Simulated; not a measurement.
Ti: pressure and energy change per atom as volume scale varies

All results are calculated. Plane-wave DFT, scalar-relativistic PAW made under PBE with cores redone for the functional, no dispersion; the given relaxed cell is scaled uniformly, energy at zero smearing counts from the unscaled cell, pressure at the given Fermi-Dirac smearing is positive in compression.

The cell before it is scaled or strained (space group P6/mmm, No. 191):
```
cell vectors (Å)
   4.6157     0.0000     0.0000
  -2.3078     3.9973     0.0000
   0.0000     0.0000     2.8498
atoms (fractions of the cell vectors)
Ti  1.00000  0.00000  0.00000
Ti  0.33333  0.66667  0.50000
Ti  0.66667  0.33333  0.50000
```

Settings of every row: spin polarised no; functional revPBE; wave cutoff 420 eV; smearing width 0.1 eV; k mesh 9x9x12.

Atom starting moment: 0 on all atoms.

Limits: the cell comes from a prototype or a list of computed structures and needn't be the stable phase.

| row | volume scale | V (Å³/atom) | pressure (GPa) | energy change per atom (meV) |
| --- | --- | --- | --- | --- |
| 1 | 0.88 | 15.423 | ? | ? |
| 2 | 0.92 | 16.124 | 10.33 | 40.96 |
| 3 | 0.96 | 16.826 | 4.69 | 9.17 |
| 4 | 1.04 | 18.228 | -3.87 | 9.62 |
| 5 | 1.08 | 18.929 | -7.08 | 34.83 |
| 6 | 1.12 | 19.63 | -9.74 | 72.97 |

Question: what pressure and energy change per atom should row 1 give?

Worked fit of pressure. Take u = (V_r/V)^(2/3) − 1 with V_r = 18.228 Å³ an atom, which is twice the finite (Eulerian) strain; such expansions in the strain, on which the Birch-Murnaghan equation of state is built, carry the rest volume and the bulk modulus. The shown rows have u = 0.0852, 0.0548, 0, -0.02484, -0.0482. Least squares give pressure = −3.871 + 137.897 × u + 337.2 × u² GPa; a straight line predicts inner rows, each left out in turn, worse (root mean square 0.66 against 0.011 GPa). The rows lie off it by 0.00, -0.01, 0.00, 0.01, -0.01. The pressure vanishes at u = 0.0264, or V = 17.53 Å³ an atom, and there the bulk modulus at fixed shape and fractions is B = −V dP/dV = (2/3)(1 + u) dP/du = 107 GPa. Letting shape and atoms relax would as a rule lower it, by much in layered, chain or molecular crystals. The withheld row has u = 0.11784, so the fit gives −3.871 + 137.897 × (0.11784) + 337.2 × (0.11784)² = 17.06 GPa.

The calculation gave 17.13 GPa. The fit lies 0.07 GPa (0.26 % of the column's range) below it; its largest miss of a shown row is 0.01 GPa. This row lies beyond the range of the fit.

Worked fit of energy change per atom. Take u = (V_r/V)^(2/3) − 1 with V_r = 18.228 Å³ an atom, which is twice the finite (Eulerian) strain; such expansions in the strain, on which the Birch-Murnaghan equation of state is built, carry the rest volume and the bulk modulus. The shown rows have u = 0.0852, 0.0548, 0, -0.02484, -0.0482. Least squares give energy change per atom = 9.719 − 703.593 × u + 12578.82 × u² meV; a straight line predicts inner rows, each left out in turn, worse (root mean square 25 against 0.3 meV). The rows lie off it by -0.12, 0.23, -0.10, -0.13, 0.11 (root mean square 0.15 meV). The withheld row has u = 0.11784, so the fit gives 9.719 − 703.593 × (0.11784) + 12578.82 × (0.11784)² = 101.48 meV.

The calculation gave 99.99 meV. The fit lies 1.49 meV (1.5 % of the value, 1.6 % of the column's range) above it; its largest miss of a shown row is 0.23 meV. This row lies beyond the range of the fit.

Run times: 7 timed runs behind this (revPBE equation of state; inputs of 3 atoms) took 1.5 to 2.4 s of wall time each (median 1.8 s), on 2 threads (processor not recorded). The program was a development build.
